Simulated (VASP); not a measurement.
A run of VASP 6.6.1 is set up as follows.

File INCAR:

```
SYSTEM = ZnH6
PREC = Accurate ; ENCUT = 520
EDIFF = 1E-7 ; ISMEAR = 0
SIGMA = 0.02 ; LREAL = .False.
LASPH = .True. ; NELM = 60
ALGO = Normal ; ISIF = 2
LWAVE = .False. ; LCHARG = .False.
GGA = PE ; NBANDS = 18
```

Contents of KPOINTS:

```
regular mesh
0
Gamma
  4 4 4
  0 0 0
```

POSCAR

```
ZnH6
1.0
    5.7388281565      0.0000000000      0.0000000000
    0.0000000000      5.7388281565      0.0000000000
    0.0000000000      0.0000000000      5.7388281565
Zn H
1 6
Direct
    0.0000000000      0.0000000000      0.0000000000
    0.0653654768      0.5000000000      0.5000000000
    0.5000000000      0.0653654768      0.5000000000
    0.9346345232      0.5000000000      0.5000000000
    0.5000000000      0.9346345232      0.5000000000
    0.5000000000      0.5000000000      0.0653654768
    0.5000000000      0.5000000000      0.9346345232
```

Potentials or basis: VASP PAW PBE potentials, release 64 (Zn, H).

Launch:

```console
$ cat potpaw_PBE.64/Zn/POTCAR potpaw_PBE.64/H/POTCAR > POTCAR
$ mpirun -np 1 vasp_std > vasp.out
```

(1) Predict the band gap on the k mesh.

(2) Predict the largest force.

(3) Predict the pressure.

Results:

(1) 4.14 eV, direct.

(2) 0.012 eV/Å.

(3) 0.0 GPa.

Run time: the PBE single point behind this (7 atoms in its input) took 28 s of wall time on one MPI rank of Intel Xeon 6975P-C (Granite Rapids). The host was shared with other jobs, which can slow a run.
